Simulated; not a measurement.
# Sb3S2: relaxation step by step

A trial structure of Sb3S2 was built thus: random cell by space group and Wyckoff sites (R-3m, No. 166). Lengths were set from tabulated atomic sizes, so they are only a guess.

```
Sb S
1.0
     3.31634    1.91469    3.97719
    -3.31634    1.91469    3.97719
     0.00000   -3.82938    3.97719
Sb S
3 2
Direct
  0.50000 0.50000 0.00000
  0.00000 0.50000 0.50000
  0.50000 0.00000 0.50000
  0.07623 0.07623 0.07623
  0.92377 0.92377 0.92377
```

Level of theory: DFT PBE, scalar-relativistic, plane waves, PAW. Cutoff 420 eV, Gaussian smearing, Γ-centred meshes. Cell and atoms relax first on a coarse mesh and then on a finer one. In between, the cell is made exact in the group found at 0.06 Å. In metals the finer mesh still leaves noise of several meV/atom or more. The steps can't lower the symmetry of their start. No spin polarisation.

Steps on the 3×3×3 mesh (5 atoms, 12 steps). The free energy counts from the last step; the plane-wave basis is renewed at times, which shifts energy and pressure.

| step | ΔF (meV/atom) | V (Å³/atom) | P (GPa) | largest force component (eV/Å) |
| --- | --- | --- | --- | --- |
| 1 | 418.8 | 30.31 | -1.84 | 4.513 |
| 2 | 275.3 | 26.77 | 0.02 | 1.923 |
| 3 | 247.4 | 25.45 | 0.87 | 1.008 |
| 4 | 215.0 | 24.69 | 0.17 | 0.982 |
| 5 | 180.4 | 23.62 | 1.84 | 0.878 |
| 6 | 152.4 | 23.75 | 1.29 | 0.674 |
| 7 | 98.0 | 24.54 | 1.01 | 0.096 |
| 8 | 60.5 | 25.95 | -1.71 | 0.309 |
| 9 | 23.1 | 26.05 | 0.30 | 0.383 |
| 10 | 3.9 | 26.56 | -0.05 | 0.130 |
| 11 | -0.5 | 26.77 | 0.30 | 0.031 |
| 12 | 0.0 | 26.77 | 0.29 | 0.030 |

The relaxed structure, after a last relaxation on the converged mesh:

```cif
data_structure
_symmetry_space_group_name_H-M 'R-3m:H'
_symmetry_Int_Tables_number 166
_cell_length_a 6.1614
_cell_length_b 6.1614
_cell_length_c 12.2551
_cell_angle_alpha 90.000
_cell_angle_beta 90.000
_cell_angle_gamma 120.000
_cell_volume 402.91
loop_
_atom_site_label
_atom_site_type_symbol
_atom_site_symmetry_multiplicity
_atom_site_Wyckoff_symbol
_atom_site_fract_x
_atom_site_fract_y
_atom_site_fract_z
_atom_site_occupancy
Sb1 Sb 9 e 0.16667 0.33333 0.33333 1
S1 S 6 c 0.33333 0.66667 0.82800 1
```

The symmetry stays R-3m (No. 166). The volume per atom shrinks by 11.4 %, from 30.3 to 26.9 Å³. The shortest distance goes from 1.82 Å (S–S) to 2.76 Å (Sb–S). The ratio c/a of the conventional cell changes by a factor of 1.11. The energy falls by about 0.39 eV/atom (the start's value is from the coarse mesh). Sb is surrounded by 2 S at 2.76 Å and 4 Sb at 3.08 Å; S has 3 Sb at 2.76 Å.

| Quantity | Value |
| --- | --- |
| Volume per atom | 26.9 Å³ |
| Density | 5.3 g/cm³ |
| Formation energy | +0.26 eV/atom |
| Gap on the 12×12×12 mesh of the 5-atom cell | 0 eV (a metal) |

Formation energies are uncorrected and refer to the elements' standard structures at the same level.

The last run used Gaussian smearing of 0.10 eV. No dispersion correction is applied, so the spacing and binding between layers, chains or molecules are poorly described. These runs have no spin–orbit coupling, which can matter for Sb. An odd number of electrons in the primitive cell allows no gap without spin; a larger cell or a magnetic state could open one. The reference form of S is held partly by dispersion forces, which this level lacks. Symmetry constrained the relaxation, so the result can be a saddle point. In all, the 4 runs took 5.9 min on 1 thread of Arm Neoverse V2, with other jobs on the host. Another cell of Sb3S2 relaxed alike, in R-3m, lies 159 meV/atom lower, so this cell isn't the stable form at this level.
